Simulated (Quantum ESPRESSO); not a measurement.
This Quantum ESPRESSO 7.5 run on ErN needs a look.

Contents of pw.in:

```
&CONTROL
  calculation = 'scf'
  prefix = 'pwscf'
  outdir = './tmp'
  pseudo_dir = './pseudo'
  tprnfor = .true.
  disk_io = 'nowf'
/
&SYSTEM
  ibrav = 0
  nat = 4
  ntyp = 2
  ecutwfc = 60
  ecutrho = 480
  nbnd = 40
  occupations = 'smearing'
  smearing = 'gaussian'
  degauss = 0.00367493
  nspin = 2
  starting_magnetization(1) = 0.1364
  starting_magnetization(2) = 0
  tot_magnetization = 6
  nosym = .true.
/
&ELECTRONS
  conv_thr = 1.6d-07
  electron_maxstep = 75
  mixing_beta = 0.3
  mixing_ndim = 12
/
ATOMIC_SPECIES
Er   167.2590 Er.paw.z_22.atompaw.wentzcovitch.v1.2.upf
N     14.0070 N.pbe-n-radius_5.UPF
CELL_PARAMETERS angstrom
   3.9814223500    0.0000000000    0.0000000000
   0.0000000000    3.9814223500    0.0000000000
   0.0000000000    0.0000000000    5.0169235700
ATOMIC_POSITIONS crystal
Er     0.5000000000    0.0000000000    0.2368000000
Er     0.0000000000    0.5000000000    0.7632000000
N      0.0000000000    0.0000000000    0.0000000000
N      0.5000000000    0.5000000000    0.0000000000
K_POINTS automatic
1 1 1 0 0 0
HUBBARD {ortho-atomic}
U Er-4f 3.0
```

Potentials or basis: SSSP 1.3 efficiency PBE.

Command:

```bash
$ OMP_NUM_THREADS=1 pw.x -in pw.in > pw.out
```

pw.out:

```text
This program is part of the open-source Quantum ESPRESSO suite
     for quantum simulation of materials; please cite
         "P. Giannozzi et al., J. Phys.:Condens. Matter 21 395502 (2009);
         "P. Giannozzi et al., J. Phys.:Condens. Matter 29 465901 (2017);
         "P. Giannozzi et al., J. Chem. Phys. 152 154105 (2020);
     in publications or presentations arising from this work. More details at

     file Er.paw.z_22.atompaw.wentzcovitch.v1.2.upf: wavefunction(s)  6S 0P 5D 0D 4F 0F renormalized

     G-vector sticks info
     --------------------
     sticks:   dense  smooth     PW     G-vecs:    dense   smooth      PW
     Sum        2161    1085    277                95323    33771    4219

     Using Slab Decomposition

     bravais-lattice index     =            0
     lattice parameter (alat)  =       7.5238  a.u.
     unit-cell volume          =     536.6740 (a.u.)^3
     number of atoms/cell      =            4
     number of atomic types    =            2
[... 196 lines left out ...]
       0.953  0.953  0.980  0.988  0.992  0.992  0.994
     eigenvectors (columns):
      -0.003  0.001  0.001  1.000  0.011 -0.000  0.014
      -0.351  0.567  0.005 -0.010  0.721 -0.188  0.001
      -0.567 -0.347  0.004  0.001 -0.192 -0.722 -0.025
       0.001 -0.003 -1.000  0.001  0.008 -0.008 -0.006
      -0.004 -0.003  0.006  0.014  0.012  0.035 -0.999
      -0.393  0.634 -0.009  0.006 -0.643  0.175 -0.002
       0.633  0.396  0.004  0.004 -0.170 -0.642 -0.028
     occupation matrix ns (before diag.):
       0.988 -0.000 -0.000  0.000 -0.000 -0.000  0.000
      -0.000  0.975 -0.000  0.000  0.000 -0.019  0.000
[... 51 lines left out ...]
      -0.785 -0.137 -0.384 -0.287  0.181 -0.281 -0.155
      -0.020  0.380  0.393 -0.614 -0.441 -0.354  0.057
      -0.031  0.780 -0.470  0.363 -0.145 -0.127  0.021
       0.477 -0.049 -0.236 -0.176  0.123 -0.311 -0.756
       0.392 -0.138 -0.460 -0.318  0.206 -0.285  0.625
      -0.038 -0.141  0.332  0.499  0.115 -0.772  0.101
     occupation matrix ns (before diag.):
       0.265 -0.029  0.087  0.067 -0.011 -0.041 -0.006
      -0.029  0.113  0.018  0.006  0.168  0.007  0.034
       0.087  0.018  0.233 -0.023 -0.003  0.052  0.055
       0.067  0.006 -0.023  0.103 -0.001  0.022  0.046
      -0.011  0.168 -0.003 -0.001  0.564 -0.337  0.007
      -0.041  0.007  0.052  0.022 -0.337  0.448  0.098
      -0.006  0.034  0.055  0.046  0.007  0.098  0.333

     Number of occupied Hubbard levels =   21.9337

     total energy              =   -1807.09958695 Ry
     estimated scf accuracy    <       9.44337922 Ry

     total magnetization       =     6.00 Bohr mag/cell
     absolute magnetization    =     6.03 Bohr mag/cell
[... 311 lines left out ...]
     iteration # 33     ecut=    60.00 Ry     beta= 0.30
     Davidson diagonalization with overlap
     ethr =  1.54E-04,  avg # of iterations =  1.0
```

**Question.** Diagnose the run.

**Answer.** The calculation hadn't finished when its time ran out. The input holds a flaw that was put in on purpose: one k point for a small cell (k = 1 × 1 × 1).

The PBE+U single point behind this (4 atoms in its input) was stopped at its time limit after 3.3 min of wall time on one thread of Intel Xeon Platinum 8488C (Sapphire Rapids). The host was shared with other jobs.
